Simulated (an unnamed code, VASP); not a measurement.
# HfO2: VASP beside the unnamed code

One calculation is typed for both programs; each brings its own data sets and cutoff. How far apart do they land?

Method: plane waves, with VASP 6.6.1 beside it; single point at PBEsol, in the unnamed code.

## 1. Set-up

The cell holds 48 atoms: 16 Hf and 32 O. Its edges and angles: a = 9.163 Å, b = 8.165 Å, c = 9.163 Å, α = 110.8°, β = 113.9°, γ = 108.2°. It derives from HfO2.

## 2. The unnamed code: single point, PBEsol

The unnamed code runs on its default PAW (the set named soft_2) files.

With cell and atoms fixed, the geometry can't cause a difference; cores, projectors, grids and the points listed under the comparison can.

Contents of input.yaml:

```yaml
crystal:
  lattice:
    - [-5.7883325418, 5.0004403175, 5.045356297]
    - [4.0840569588, -5.0004403175, 4.9984516336]
    - [5.7883325418, 5.0004403175, -5.045356297]
  atoms:
    - { symbol: Hf, position: [0.5818768186, 0.4923264218, 0.3670382721] }
    - { symbol: Hf, position: [0.0818768186, 0.9923264218, 0.3670382721] }
    - { symbol: Hf, position: [0.0818768186, 0.4923264218, 0.867038272] }
    - { symbol: Hf, position: [0.5818768186, 0.9923264218, 0.867038272] }
    - { symbol: Hf, position: [0.8747118503, 0.7576735782, 0.8395503968] }
    - { symbol: Hf, position: [0.3747118503, 0.2576735782, 0.8395503968] }
    - { symbol: Hf, position: [0.3747118503, 0.7576735782, 0.3395503968] }
    - { symbol: Hf, position: [0.8747118503, 0.2576735782, 0.3395503968] }
    - { symbol: Hf, position: [0.4181231815, 0.5076735782, 0.632961728] }
    - { symbol: Hf, position: [0.9181231815, 0.0076735782, 0.632961728] }
    - { symbol: Hf, position: [0.9181231814, 0.5076735782, 0.1329617279] }
    - { symbol: Hf, position: [0.4181231815, 0.0076735782, 0.1329617279] }
    - { symbol: Hf, position: [0.1252881498, 0.2423264218, 0.1604496033] }
    - { symbol: Hf, position: [0.6252881498, 0.7423264218, 0.1604496033] }
    - { symbol: Hf, position: [0.6252881498, 0.2423264218, 0.6604496033] }
    - { symbol: Hf, position: [0.1252881498, 0.7423264218, 0.6604496032] }
    - { symbol: O, position: [0.5048688139, 0.4563200202, 0.1176422929] }
    - { symbol: O, position: [0.0048688139, 0.9563200202, 0.1176422929] }
    - { symbol: O, position: [0.0048688139, 0.4563200202, 0.6176422929] }
    - { symbol: O, position: [0.5048688139, 0.9563200202, 0.6176422929] }
    - { symbol: O, position: [0.6613222727, 0.7936799798, 0.7985487937] }
    - { symbol: O, position: [0.1613222727, 0.2936799798, 0.7985487937] }
    - { symbol: O, position: [0.1613222727, 0.7936799798, 0.2985487937] }
    - { symbol: O, position: [0.6613222727, 0.2936799798, 0.2985487937] }
    - { symbol: O, position: [0.4951311861, 0.5436799798, 0.8823577071] }
    - { symbol: O, position: [0.9951311861, 0.0436799798, 0.8823577071] }
    - { symbol: O, position: [0.9951311861, 0.5436799798, 0.3823577071] }
    - { symbol: O, position: [0.4951311861, 0.0436799798, 0.3823577071] }
    - { symbol: O, position: [0.3386777273, 0.2063200202, 0.2014512063] }
    - { symbol: O, position: [0.8386777273, 0.7063200202, 0.2014512063] }
    - { symbol: O, position: [0.8386777273, 0.2063200202, 0.7014512063] }
    - { symbol: O, position: [0.3386777273, 0.7063200202, 0.7014512063] }
    - { symbol: O, position: [0.8616918761, 0.7143103303, 0.5947293404] }
    - { symbol: O, position: [0.3616918761, 0.2143103303, 0.5947293404] }
    - { symbol: O, position: [0.3616918761, 0.7143103303, 0.0947293404] }
    - { symbol: O, position: [0.8616918761, 0.2143103304, 0.0947293404] }
    - { symbol: O, position: [0.38041901, 0.5356896696, 0.3973815458] }
    - { symbol: O, position: [0.88041901, 0.0356896697, 0.3973815458] }
    - { symbol: O, position: [0.88041901, 0.5356896696, 0.8973815458] }
    - { symbol: O, position: [0.38041901, 0.0356896697, 0.8973815458] }
    - { symbol: O, position: [0.1383081239, 0.2856896696, 0.4052706597] }
    - { symbol: O, position: [0.6383081239, 0.7856896696, 0.4052706597] }
    - { symbol: O, position: [0.6383081239, 0.2856896696, 0.9052706596] }
    - { symbol: O, position: [0.1383081239, 0.7856896697, 0.9052706597] }
    - { symbol: O, position: [0.61958099, 0.4643103304, 0.6026184543] }
    - { symbol: O, position: [0.11958099, 0.9643103304, 0.6026184543] }
    - { symbol: O, position: [0.11958099, 0.4643103304, 0.1026184543] }
    - { symbol: O, position: [0.61958099, 0.9643103304, 0.1026184543] }
hamiltonian:
  xc: pbesol
  pseudopotentials: { kind: paw }
kpoints:
  mp_grid: { grid: [2, 2, 2] }
scf:
  occupations: { method: gaussian, width: 0.05 }
  n_extra_bands: 16
output:
  forces: true
  stress: true
  eigenvalues: true
  write_density: true
  write_potential: true
  elf: true
  volumetric_format: npy
```

Started as:

```sh
dft run input.yaml --threads 4 --pin off --max-ram 18432MiB --backend cpu --events-out ev --progress --plain --runs-dir out
```

Numbers of over 12 decimals in the logs are rounded to 6 here.

What it wrote:

```text
scf.n_extra_bands = 16 over 304 filled bands (N_el = 608.0): the run solves 320 bands
Engine: dft, aarch64-unknown-linux-gnu
Pseudopotentials: kind: paw
Pseudopotential: Hf, paw, valence charge 26, recommended cutoff 420 eV (normal), Hf.paw
Pseudopotential: O, paw, valence charge 6, recommended cutoff 420 eV (normal), O.paw
Functional definition: PBEsol
  exchange = pbesol_x
  correlation = pbesol_c
Crystal: 48 atoms, lattice volume = 495.426 Å³
Basis set: ecut = 420 eV, 9693 PW (Γ), exchange–correlation on 128×120×128 points (8 copies of the dense FFT grid, shifted against one another)
Bands: 320, of which v1, the nominal top of the filled ones, is band 304 counted from 1 (303 counted from 0)
Symmetry: 16 space group operations
Space group: P21/c (ITA 14), of the structure as read, at distance tolerance 7.9e-5 Å
k-points: 6 of 8
Non-local potential: Hf, projectors of the file, l = 0: 3, l = 1: 2, l = 2: 2, l = 3: 3
Non-local potential: O, projectors of the file, l = 0: 2, l = 1: 2, l = 2: 1
PAW form: soft (Blöchl's): semilocal exchange-correlation on the pseudo side does not see the compensation charge
PAW frozen core: Hf, regenerated for the run's functional, and the local potential with it (the file was generated under x = pbe(κ = 0.804, μ = 0.219515), c = pbe(β = 0.066725))
PAW frozen core: O, regenerated for the run's functional, and the local potential with it (the file was generated under x = pbe(κ = 0.804, μ = 0.219515), c = pbe(β = 0.066725))
PAW one-centre angular grid: Hf, 590 points (default); XC on 64 Gauss nodes
PAW one-centre angular grid: O, 110 points (default); XC on 64 Gauss nodes
Initial density: superposition of atomic densities (neutral atoms: chi_scale 0, normalization atom), corrected by the library's trained network
Initial wavefunctions: pseudopotential atomic-orbital guess
Functional: x = pbesol(κ = 0.804, μ = 0.123457), c = pbesol(β = 0.046)
SCF iter   1: F=—  HF=-267600.113885 eV  |F-HF|=—  |Δ(HF+E_count)|=         —  Δρ=1.91e-2  dr2=1.39e0  ethr=1.77e-3  ⟨swp⟩=5.2  Hψ=6494  notcnv=0
preconditioner: auto → Resta (q_TF=auto, 2.823 Å⁻¹)  ε∞=6.8  [insulator: Δε(μ)=4.035 eV  Ē_g=16.565 eV  σ=0.050 eV  W_gap=1.00  n_scr=190 (ndim 8)  ℏωp=40.0 eV  f_vac=0.063  D(μ)=0.00/eV (n_scr^D=0)  ε∞_Penn≈6.8]
SCF iter   2: F=—  HF=-267599.740533 eV  |F-HF|=—  |Δ(HF+E_count)|=   3.73e-1  Δρ=2.85e-3  dr2=1.78e-2  ethr=2.28e-4  ⟨swp⟩=2.0  Hψ=3875  notcnv=0  defer=56
SCF iter   3: F=—  HF=-267599.743789 eV  |F-HF|=—  |Δ(HF+E_count)|=   3.26e-3  Δρ=1.58e-3  dr2=6.16e-3  ethr=2.94e-6  ⟨swp⟩=2.0  Hψ=2684  notcnv=0  defer=56
SCF iter   4: F=—  HF=-267599.745780 eV  |F-HF|=—  |Δ(HF+E_count)|=   1.99e-3  Δρ=5.88e-4  dr2=1.14e-3  ethr=1.01e-6  ⟨swp⟩=2.0  Hψ=3680  notcnv=0  defer=56
SCF iter   5: F=—  HF=-267599.745354 eV  |F-HF|=—  |Δ(HF+E_count)|=   4.26e-4  Δρ=1.57e-4  dr2=9.38e-5  ethr=1.87e-7  ⟨swp⟩=2.0  Hψ=3309  notcnv=0  defer=56
SCF iter   6: F=—  HF=-267599.746263 eV  |F-HF|=—  |Δ(HF+E_count)|=   9.09e-4  Δρ=4.06e-5  dr2=8.48e-6  ethr=1.54e-8  ⟨swp⟩=2.0  Hψ=3676  notcnv=0  defer=56
SCF iter   7: F=—  HF=-267599.746266 eV  |F-HF|=—  |Δ(HF+E_count)|=   2.35e-6  Δρ=3.29e-5  dr2=4.05e-6  ethr=1.39e-9  ⟨swp⟩=2.0  Hψ=3688  notcnv=0  defer=56
SCF iter   8: F=—  HF=-267599.746265 eV  |F-HF|=—  |Δ(HF+E_count)|=   4.99e-7  Δρ=6.28e-6  dr2=1.76e-7  ethr=6.67e-10  ⟨swp⟩=2.0  Hψ=3304  notcnv=0  defer=56
SCF iter   9: F=-267599.746265 eV  HF=-267599.746265 eV  |F-HF|=3.84e-9  |Δ(HF+E_count)|=   6.32e-8  Δρ=1.85e-6  dr2=1.95e-8  ethr=1.64e-11  ⟨swp⟩=14.3  Hψ=15847  notcnv=0
SCF 1 converged in 9 iterations: F = -267599.746265 eV  dr2 = 1.95e-8
  greatest PAW one-centre occupation: 0.999 electrons in one spin orbital (limit 2), on the Hf atom at site 7 (counted from 0), in its partial waves of l = 3
SCF converged after 9 iterations
Free energy (F): -267599.746265 eV
Harris-Foulkes:  -267599.746265 eV  (|F-HF|=3.84e-9)
Internal energy: -267599.746265 eV  (E = F + TS)
E sigma→0 (E₀):  -267599.746265 eV
Fermi energy:    18.243543 eV
--- Per-component energies (eV) ---
  E_band       = 1425.313779
  E_kinetic    = 12521.864252
  E_local      = -93578.958547  (includes V_loc(G=0)·N_el)
  E_nonlocal   = -18218.824454
  E_hartree    = 43251.541414
  E_xc         = -7144.483366
  E_vxc        = -7314.223969  (∫ρ·V_xc dr)
  E_paw        = -113835.081774  (= ΣΔE_a)
  E_vpaw       = 21512.273344  (= ΣTr[D̂ρ^β])
  E_aug_tail   = 0.080044  (compensation charges beyond the density's cutoff)
  E_ewald      = -90617.030513
  E_core_change = 21.146678  (= ΣΔE_core)
  E_smearing   = -0.000000  (= −TS)
  E_closure    = -0.000000  (closes the sum)
  Σ components = -267599.746265   (vs F -267599.746265, Δ=0.00e0)
--- Forces (eV/Å), atoms counted from 1 ---
  atom   1  Hf     0.58281194     0.24569305     0.42769943
  atom   2  Hf     0.58281194     0.24569305     0.42769943
  atom   3  Hf     0.58281194     0.24569305     0.42769943
  atom   4  Hf     0.58281194     0.24569305     0.42769943
  atom   5  Hf    -0.58281194     0.24569305    -0.42769943
  atom   6  Hf    -0.58281194     0.24569305    -0.42769943
  atom   7  Hf    -0.58281194     0.24569305    -0.42769943
  atom   8  Hf    -0.58281194     0.24569305    -0.42769943
  atom   9  Hf    -0.58281194    -0.24569305    -0.42769943
  atom  10  Hf    -0.58281194    -0.24569305    -0.42769943
  atom  11  Hf    -0.58281194    -0.24569305    -0.42769943
  atom  12  Hf    -0.58281194    -0.24569305    -0.42769943
  atom  13  Hf     0.58281194    -0.24569305     0.42769943
  atom  14  Hf     0.58281194    -0.24569305     0.42769943
  atom  15  Hf     0.58281194    -0.24569305     0.42769943
  atom  16  Hf     0.58281194    -0.24569305     0.42769943
  atom  17  O     -0.12078296     0.00442069    -0.42838431
  atom  18  O     -0.12078296     0.00442069    -0.42838431
  atom  19  O     -0.12078296     0.00442069    -0.42838431
  atom  20  O     -0.12078296     0.00442069    -0.42838431
  atom  21  O      0.12078296     0.00442069     0.42838431
  atom  22  O      0.12078296     0.00442069     0.42838431
  atom  23  O      0.12078296     0.00442069     0.42838431
  atom  24  O      0.12078296     0.00442069     0.42838431
[...]
atom  41  O      0.47052065    -0.03230342    -0.05001756
  atom  42  O      0.47052065    -0.03230342    -0.05001756
  atom  43  O      0.47052065    -0.03230342    -0.05001756
  atom  44  O      0.47052065    -0.03230342    -0.05001756
  atom  45  O     -0.47052065    -0.03230342     0.05001756
  atom  46  O     -0.47052065    -0.03230342     0.05001756
  atom  47  O     -0.47052065    -0.03230342     0.05001756
  atom  48  O     -0.47052065    -0.03230342     0.05001756
  max |Σ_I F_I| component: 6.80e-16 eV/Å
--- Stress (GPa, compression-positive) ---
       31.839321      -0.000000       2.272925
       -0.000000      32.026577      -0.000000
        2.272925      -0.000000      31.417122
  P = ⅓ Tr σ = 31.7610 GPa (317.610 kbar)
--- Band table (eV; the first three rows and the last of 6) ---
  k-point 0: bands = [... 300 lower, 15.5978, 15.6891, 16.0417, 16.1216, 20.7673, 20.7673, 20.9368, 21.1572, ... 12 higher]
  k-point 1: bands = [... 300 lower, 15.7206, 15.7206, 15.7806, 15.7806, 20.8696, 20.8696, 20.9220, 20.9220, ... 12 higher]
  k-point 2: bands = [... 300 lower, 15.7330, 15.7330, 15.9951, 15.9951, 20.6712, 20.6712, 21.1646, 21.1646, ... 12 higher]
  k-point 5: bands = [... 300 lower, 15.7246, 15.7246, 15.7283, 16.0135, 20.3655, 20.8916, 20.8916, 21.2163, ... 12 higher]
```

Wall time 32 s (4 threads of Arm Neoverse V2, shared host); peak memory 3.4 GiB; 2.1 min of CPU time.

The run ends at a pressure of 31.76 GPa, with forces up to 0.76 eV/Å.

[end of part 1 of 2]

[Lines on the potential files, build, host, timing and source positions are cut from VASP's logs without a mark.]

[Logs are printed without paths, hosts, clocks, repeated set-up lines and the standing remarks that a program may print on its own settings, such as how far it seeks lower states.]

[Hosts, paths, dates, database ids (printed as entryN), source tags and the programs' standing remarks are cut or masked in the printed files.]
